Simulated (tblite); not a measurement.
**GFN2-xTB (tblite) on RbH: a test of settings**

Aim: start from a run with usual settings and see what each changed setting does to the results.

Program: tblite 0.8.0. Level of theory: GFN2-xTB (tblite), atoms fixed, no spin polarisation. These are calculated values, not measurements.

## Step 1: Starting point

The structure is cubic, space group Pm-3m (No. 221). The conventional cell has a = 3.568 Å, b = 3.568 Å, c = 3.568 Å, α = 90.00°, β = 90.00°, γ = 90.00°. Around Rb (site symmetry m-3m) lie 8 H at 3.09 Å. H (site symmetry m-3m) is surrounded by 8 Rb at 3.09 Å.

Structure file:

```xyz
2
Lattice="3.5684 0.0000 0.0000 0.0000 3.5684 0.0000 0.0000 0.0000 3.5684" Properties=species:S:1:pos:R:3 pbc="T T T"
Rb    0.0000    0.0000    0.0000
H     1.7842    1.7842    1.7842
```

The structure type (CsCl) is imposed and need not be the compound's stable one.

## Step 2: The reference run

The input, run.py:

```python
import json
from ase import Atoms
from ase.build import make_supercell
from ase.units import Bohr, GPa, Hartree
from tblite.interface import Calculator

atoms = Atoms(['Rb', 'H'],
              cell=[[3.568416, -0.0, 0.0], [-0.0, 3.568416, 0.0], [0.0, 0.0, 3.568416]],
              scaled_positions=[[-0.0, -0.0, -0.0], [0.5, 0.5, 0.5]],
              pbc=True)
cluster = make_supercell(atoms, [[3, 0, 0], [0, 3, 0], [0, 0, 3]])
calc = Calculator('GFN2-xTB', cluster.numbers, cluster.positions / Bohr, lattice=cluster.cell[:] / Bohr, periodic=cluster.pbc)
calc.set('temperature', 0.02 / Hartree)
calc.set('max-iter', 150)
res = calc.singlepoint()
levels = res.get('orbital-energies') * Hartree
nv = round(res.get('orbital-occupations').sum() / 2)
cells = len(cluster) // len(atoms)
out = {'energy_per_cell': res.get('energy') * Hartree / cells, 'homo': levels[nv - 1], 'lumo': levels[nv],
       'stress': (-res.get('virial') * Hartree / cluster.get_volume() / GPa).tolist(), 'charges': res.get('charges')[:len(atoms)].tolist(), 'electrons': 2 * nv / cells}
json.dump(out, open('results.json', 'w'))
for key, value in out.items():
    print(key, value)
```

Run with:

```bash
> python run.py
```

Standard output:

```text
------------------------------------------------------------
  cycle        total energy    energy error   density error
------------------------------------------------------------
      1     -9.576578560649  -1.0601818E+01   3.6433710E-01
      2     -17.22682071706  -7.6502422E+00   4.8919503E-02
      3     -17.22800530961  -1.1845926E-03   2.7984842E-02
      4     -17.22922928447  -1.2239749E-03   4.9923473E-03
      5     -17.22932045581  -9.1171336E-05   3.6619500E-03
      6     -17.22947625428  -1.5579847E-04   1.2755367E-03
      7     -17.22950638774  -3.0133458E-05   6.8469404E-04
      8     -17.22951346757  -7.0798295E-06   5.7053899E-04
      9     -17.22953782905  -2.4361480E-05   1.6715269E-04
     10     -17.22954004381  -2.2147589E-06   3.5862936E-05
     11     -17.22954007889  -3.5085122E-08   2.8764453E-05
     12     -17.22954013480  -5.5913308E-08   1.1825265E-05
------------------------------------------------------------

 total:                                   2.200 sec
energy_per_cell -17.36443213446322
homo -13.296742890645067
lumo -8.572021200639606
stress [[29.279253159665874, -1.2946339960094448e-05, -1.2946339786300343e-05], [-1.2946339960142471e-05, 29.279253159665842, -1.294633987750276e-05], [-1.294633978632019e-05, -1.2946339877486118e-05, 29.279253159665405]]
charges [0.45759515461285616, -0.4576008014150559]
electrons 2.0
```

Run time: 2.8 s. Hardware: 1 thread of Arm Neoverse V1, shared host; peak memory 0.093 GiB.

Gap 4.72 eV; pressure 29.3 GPa. The 54 atoms of the cluster fold only a few k-points onto the zone centre, so gap and energy may not be converged in the cluster's size.

## Step 3: Change: accuracy = 0.01

Edit run.py of step 2 so:

```diff
@@ -14,2 +14,3 @@
 calc.set('max-iter', 150)
+calc.set('accuracy', 0.01)
 res = calc.singlepoint()
```

Run with:

```bash
> python run.py
```

Standard output:

```text
------------------------------------------------------------
  cycle        total energy    energy error   density error
------------------------------------------------------------
      1     -9.576578560649  -1.0601818E+01   3.6433710E-01
      2     -17.22682071706  -7.6502422E+00   4.8919503E-02
      3     -17.22800530961  -1.1845926E-03   2.7984842E-02
      4     -17.22922928447  -1.2239749E-03   4.9923473E-03
      5     -17.22932045581  -9.1171336E-05   3.6619500E-03
      6     -17.22947625428  -1.5579847E-04   1.2755367E-03
      7     -17.22950638774  -3.0133458E-05   6.8469404E-04
      8     -17.22951346757  -7.0798295E-06   5.7053899E-04
      9     -17.22953782905  -2.4361480E-05   1.6715269E-04
     10     -17.22954004381  -2.2147589E-06   3.5862936E-05
     11     -17.22954007889  -3.5085122E-08   2.8764453E-05
     12     -17.22954013480  -5.5913308E-08   1.1825265E-05
     13     -17.22954014584  -1.1035581E-08   1.9313476E-06
     14     -17.22954014557   2.6849989E-10   2.6572245E-06
     15     -17.22954014603  -4.6016169E-10   3.8441163E-07
     16     -17.22954014604  -6.2563288E-12   2.3989729E-07
     17     -17.22954014604  -3.0482283E-12   1.1306439E-07
------------------------------------------------------------

 total:                                   2.229 sec
energy_per_cell -17.36443214578774
homo -13.296972142672033
lumo -8.572351945551677
stress [[29.27894042346352, -1.294567067307766e-05, -1.294567119804209e-05], [-1.2945670673033406e-05, 29.27894042346424, -1.2945671112428427e-05], [-1.2945671197975301e-05, -1.2945671112435868e-05, 29.27894042346406]]
charges [0.45759168472029105, -0.4575977594851328]
electrons 2.0
```

It took 2.9 s on 1 thread of Arm Neoverse V1, shared host; peak memory 0.093 GiB.

Against the reference run the gap moves by 0.00 eV and the energy by 0.0 meV/atom.

## Step 4: Change: temperature = 0.3

Edit run.py of step 3 so:

```diff
@@ -12,5 +12,4 @@
 calc = Calculator('GFN2-xTB', cluster.numbers, cluster.positions / Bohr, lattice=cluster.cell[:] / Bohr, periodic=cluster.pbc)
-calc.set('temperature', 0.02 / Hartree)
+calc.set('temperature', 0.3 / Hartree)
 calc.set('max-iter', 150)
-calc.set('accuracy', 0.01)
 res = calc.singlepoint()
```

Run with:

```bash
> python run.py
```

Standard output:

```text
------------------------------------------------------------
  cycle        total energy    energy error   density error
------------------------------------------------------------
      1     -9.576578565224  -1.0601818E+01   3.6433710E-01
      2     -17.22690114206  -7.6503226E+00   4.8928742E-02
      3     -17.22813882823  -1.2376862E-03   2.7978775E-02
      4     -17.22934699465  -1.2081664E-03   5.0138266E-03
      5     -17.22945325771  -1.0626306E-04   3.6535483E-03
      6     -17.22958437443  -1.3111672E-04   1.3586892E-03
      7     -17.22960983990  -2.5465476E-05   8.7474811E-04
      8     -17.22962911086  -1.9270954E-05   6.8258873E-04
      9     -17.22966351908  -3.4408228E-05   2.2101113E-04
     10     -17.22966756766  -4.0485718E-06   1.3008761E-05
     11     -17.22966743945   1.2820802E-07   4.0547296E-05
     12     -17.22966756424  -1.2479475E-07   1.1630769E-05
------------------------------------------------------------

 total:                                   2.195 sec
energy_per_cell -17.36456056155995
homo -13.296133793341822
lumo -8.570870980819883
stress [[29.279181452032194, -1.2943750268304086e-05, -1.2943751116603246e-05], [-1.2943750268302202e-05, 29.279181452031814, -1.2943750486142977e-05], [-1.2943751116592997e-05, -1.2943750486123294e-05, 29.27918145203186]]
charges [0.457544879290461, -0.45755062358886955]
electrons 2.0
```

It took 2.8 s on 1 thread of Arm Neoverse V1, shared host; peak memory 0.093 GiB.

Against the reference run the gap moves by 0.00 eV and the energy by -0.1 meV/atom.

## Step 5: Change: mixer-damping = 0.7

Edit run.py of step 4 so:

```diff
@@ -12,4 +12,5 @@
 calc = Calculator('GFN2-xTB', cluster.numbers, cluster.positions / Bohr, lattice=cluster.cell[:] / Bohr, periodic=cluster.pbc)
-calc.set('temperature', 0.3 / Hartree)
+calc.set('temperature', 0.02 / Hartree)
 calc.set('max-iter', 150)
+calc.set('mixer-damping', 0.7)
 res = calc.singlepoint()
```

Run with:

```bash
> python run.py
```

Standard output:

```text
------------------------------------------------------------
  cycle        total energy    energy error   density error
------------------------------------------------------------
      1     -9.576578560649  -1.0601818E+01   3.6433710E-01
      2     -3.995917643603   5.5806609E+00   4.9526675E-01
      3     -15.43131461739  -1.1435397E+01   1.4815733E-01
      4     -16.14708861226  -7.1577399E-01   1.1696770E-01
      5     -17.22454737807  -1.0774588E+00   8.0560236E-03
      6     -17.21712041959   7.4269585E-03   1.2989760E-02
      7     -17.22945315874  -1.2332739E-02   1.0353370E-03
      8     -17.22953959363  -8.6434894E-05   1.5135684E-04
      9     -17.22953967198  -7.8343099E-08   9.0929575E-05
     10     -17.22953987332  -2.0133983E-07   5.7358759E-05
     11     -17.22954002598  -1.5266141E-07   3.8133750E-05
     12     -17.22954008287  -5.6889377E-08   2.7582321E-05
     13     -17.22954014531  -6.2439327E-08   3.0374685E-06
------------------------------------------------------------

 total:                                   2.209 sec
energy_per_cell -17.364432145047516
homo -13.296968771769608
lumo -8.572378115750384
stress [[29.278903883446635, -1.2945401505075173e-05, -1.2945400178726257e-05], [-1.2945401505075602e-05, 29.278903883446716, -1.294539991271569e-05], [-1.2945400178731126e-05, -1.2945399912717502e-05, 29.278903883446556]]
charges [0.4575881191771415, -0.4575943768997297]
electrons 2.0
```

Run time: 2.8 s. Hardware: 1 thread of Arm Neoverse V1, shared host; peak memory 0.093 GiB.

Against the reference run the gap moves by 0.00 eV and the energy by 0.0 meV/atom.

## Step 6: Change: charge = -2.0

Edit run.py of step 5 so:

```diff
@@ -11,6 +11,5 @@
 cluster = make_supercell(atoms, [[3, 0, 0], [0, 3, 0], [0, 0, 3]])
-calc = Calculator('GFN2-xTB', cluster.numbers, cluster.positions / Bohr, lattice=cluster.cell[:] / Bohr, periodic=cluster.pbc)
+calc = Calculator('GFN2-xTB', cluster.numbers, cluster.positions / Bohr, lattice=cluster.cell[:] / Bohr, charge=-2.0, periodic=cluster.pbc)
 calc.set('temperature', 0.02 / Hartree)
 calc.set('max-iter', 150)
-calc.set('mixer-damping', 0.7)
 res = calc.singlepoint()
```

Run with:

```bash
> python run.py
```

Standard output:

```text
------------------------------------------------------------
  cycle        total energy    energy error   density error
------------------------------------------------------------
      1     -10.45069750846  -1.1475937E+01   3.6772745E-01
      2     -17.73461051324  -7.2839130E+00   6.5972039E-02
      3     -17.60821094633   1.2639957E-01   9.0724847E-02
      4     -17.79432831831  -1.8611737E-01   2.3560989E-01
      5     -16.24100738341   1.5533209E+00   1.5330688E-01
      6     -17.88238241629  -1.6413750E+00   2.8212546E-02
      7     -17.76206857700   1.2031384E-01   4.3325291E-02
      8     -17.89648689486  -1.3441832E-01   2.8388892E-02
      9     -17.80428684038   9.2200054E-02   4.4043293E-02
     10     -17.94121238308  -1.3692554E-01   2.7990913E-02
     11     -18.00540541596  -6.4193033E-02   1.9722095E-02
     12     -17.97441458507   3.0990831E-02   1.8172576E-02
     13     -17.95933416211   1.5080423E-02   1.7235507E-02
     14     -17.82459032666   1.3474384E-01   3.2826791E-02
     15     -17.80741305479   1.7177272E-02   3.6609586E-02
     16     -17.70145191202   1.0596114E-01   5.6284823E-02
     17     -17.83170799759  -1.3025609E-01   2.8402162E-02
     18     -17.85230467792  -2.0596680E-02   2.4248356E-02
     19     -17.91063264162  -5.8327964E-02   2.1042454E-02
     20     -17.91346307169  -2.8304301E-03   2.1117213E-02
     21     -17.93838030281  -2.4917231E-02   2.2431576E-02
     22     -17.98907633536  -5.0696033E-02   2.6556023E-02
     23     -17.97235092733   1.6725408E-02   2.5076964E-02
     24     -17.95022572203   2.2125205E-02   2.3478964E-02
     25     -17.86442016986   8.5805552E-02   2.3146121E-02
     26     -17.85139977345   1.3020396E-02   2.4566399E-02
     27     -17.72650371031   1.2489606E-01   4.7966524E-02
[... 95 lines of this table left out ...]
    123     -18.05826298676   5.7212747E-04   2.4757209E-03
    124     -18.05798897496   2.7401180E-04   2.7483674E-03
    125     -18.05694467075   1.0443042E-03   3.8550282E-03
    126     -18.05828473146  -1.3400607E-03   2.3768495E-03
    127     -18.05815099685   1.3373462E-04   2.6087477E-03
    128     -18.05896276989  -8.1177304E-04   6.0214585E-04
    129     -18.05880798347   1.5478642E-04   1.2014835E-03
    130     -18.05899393947  -1.8595599E-04   3.6580995E-04
    131     -18.05899792277  -3.9833032E-06   3.0045088E-04
    132     -18.05900714717  -9.2244047E-06   1.0108703E-04
    133     -18.05900439882   2.7483550E-06   1.6928121E-04
    134     -18.05900837938  -3.9805596E-06   1.7525406E-05
    135     -18.05900835209   2.7292636E-08   1.8587327E-05
------------------------------------------------------------

 total:                                   2.910 sec
energy_per_cell -18.200394351328672
homo -10.919041132573469
lumo -10.919041016738191
stress [[21.268387806617266, -2.637145337591566e-05, -2.6371427490618332e-05], [-2.6371453375911573e-05, 21.268386568653888, -2.6371458620124772e-05], [-2.6371427490621416e-05, -2.6371458620118802e-05, 21.26838714622853]]
charges [0.6764739923257519, -0.7505549158617455]
electrons 2.074074074074074
```

It took 3.5 s on 1 thread of Arm Neoverse V1, shared host; peak memory 0.094 GiB.

A charged periodic cell is another system, so nothing is compared.

## Step 7: Change: cluster = 1x1x1

Edit run.py of step 6 so:

```diff
@@ -10,4 +10,4 @@
               pbc=True)
-cluster = make_supercell(atoms, [[3, 0, 0], [0, 3, 0], [0, 0, 3]])
-calc = Calculator('GFN2-xTB', cluster.numbers, cluster.positions / Bohr, lattice=cluster.cell[:] / Bohr, charge=-2.0, periodic=cluster.pbc)
+cluster = make_supercell(atoms, [[1, 0, 0], [0, 1, 0], [0, 0, 1]])
+calc = Calculator('GFN2-xTB', cluster.numbers, cluster.positions / Bohr, lattice=cluster.cell[:] / Bohr, periodic=cluster.pbc)
 calc.set('temperature', 0.02 / Hartree)
```

Run with:

```bash
> python run.py
```

Standard output:

```text
------------------------------------------------------------
  cycle        total energy    energy error   density error
------------------------------------------------------------
      1    -0.6384150844138  -6.7638692E-01   2.5877249E-01
      2    -0.6963090829238  -5.7893999E-02   2.4888787E-02
      3    -0.6970956435600  -7.8656064E-04   3.7486943E-03
      4    -0.6971140942821  -1.8450722E-05   2.3931168E-04
      5    -0.6971141697481  -7.5465985E-08   9.0291061E-07
------------------------------------------------------------

 total:                                   0.198 sec
energy_per_cell -18.969442776072484
homo -12.88808685327649
lumo -2.820147147257533
stress [[29.62374578367143, -1.2371282185611523e-05, -1.2371282186363229e-05], [-1.2371282185710529e-05, 29.623745783671403, -1.2371282184244877e-05], [-1.2371282186411239e-05, -1.2371282184281933e-05, 29.623745783671396]]
charges [0.3663745718692858, -0.3663745718692861]
electrons 2.0
```

Run time: 0.79 s. Hardware: 1 thread of Arm Neoverse V1, shared host; peak memory 0.091 GiB.

Against the reference run the gap moves by +5.34 eV and the energy by -802.5 meV/atom. One cell at the zone centre alone can't describe the crystal.

## Step 8: Change: cluster = 4x4x4

Edit run.py of step 7 so:

```diff
@@ -10,3 +10,3 @@
               pbc=True)
-cluster = make_supercell(atoms, [[1, 0, 0], [0, 1, 0], [0, 0, 1]])
+cluster = make_supercell(atoms, [[4, 0, 0], [0, 4, 0], [0, 0, 4]])
 calc = Calculator('GFN2-xTB', cluster.numbers, cluster.positions / Bohr, lattice=cluster.cell[:] / Bohr, periodic=cluster.pbc)
```

Run with:

```bash
> python run.py
```

Standard output:

```text
[... start of the log left out ...]
    123      545.1511126944  -1.6463856E-02   9.1747804E+01
    124      545.4186517064   2.6753901E-01   9.1600291E+01
    125      545.1448389647  -2.7381274E-01   9.2682359E+01
    126      545.1397528997  -5.0860650E-03   9.2344361E+01
    127      546.3867724659   1.2470196E+00   9.1725537E+01
    128      546.3906283238   3.8558579E-03   9.1823516E+01
    129      546.4220922929   3.1463969E-02   9.0801555E+01
    130      546.3743968785  -4.7695414E-02   9.0566487E+01
    131      546.4014447349   2.7047856E-02   9.2683648E+01
    132      546.4028614268   1.4166919E-03   9.4146219E+01
    133      546.4244474450   2.1586018E-02   9.5374154E+01
    134      546.4259124025   1.4649575E-03   9.5369817E+01
    135      546.4338259293   7.9135268E-03   9.5134458E+01
    136      546.4224231527  -1.1402777E-02   9.4850077E+01
    137      546.4767383551   5.4315202E-02   9.2732750E+01
    138      546.4830120239   6.2736687E-03   9.3517552E+01
    139      546.4832287223   2.1669846E-04   9.3003321E+01
    140      546.4636624164  -1.9566306E-02   9.1307145E+01
    141      546.4534059706  -1.0256446E-02   8.5884257E+01
    142      546.7453921268   2.9198616E-01   7.5867238E+01
    143      547.2176861359   4.7229401E-01   6.6798606E+01
    144      546.1951788108  -1.0225073E+00   6.5901823E+01
    145      545.9257844037  -2.6939441E-01   6.6780192E+01
    146      545.8562865760  -6.9497828E-02   6.7387340E+01
    147      545.8229782834  -3.3308293E-02   6.6295057E+01
    148      545.8235200794   5.4179607E-04   6.6340504E+01
    149      545.8748130323   5.1292953E-02   6.7849966E+01
    150      545.8945569313   1.9743899E-02   6.7526412E+01
------------------------------------------------------------

 total:                                  10.966 sec
tblite.exceptions.TBLiteRuntimeError: SCF not converged in 150 cycles
```

Wall time 12 s (1 thread of Arm Neoverse V1, shared host); peak memory 0.11 GiB.

The run did not converge.

## Step 9: What moved

| change | ends | gap (eV) | energy (meV/atom) | pressure (GPa) | time |
| --- | --- | --- | --- | --- | --- |
| none | converged | 4.72 | 0 | 29.3 | 2.8 s |
| accuracy = 0.01 | converged | 0.00 | 0.0 | 0.0 | 2.9 s |
| temperature = 0.3 | converged | 0.00 | -0.1 | 0.0 | 2.8 s |
| mixer-damping = 0.7 | converged | 0.00 | 0.0 | 0.0 | 2.8 s |
| charge = -2.0 | converged | – | – | – | 3.5 s |
| cluster = 1x1x1 | converged | +5.34 | -802.5 | +0.3 | 0.79 s |
| cluster = 4x4x4 | not converged | – | – | – | 12 s |

The first row holds values, the others changes from it. Keys are the program's: temperature in eV (tblite) or K (CP2K), cutoffs in Ry, CUTOFP in Å. Among the numerical settings, cluster = 1x1x1 moves the energy most (-802.5 meV/atom). 1 of the 6 changes gave no result. The changed runs test settings; they are no properties of the crystal.
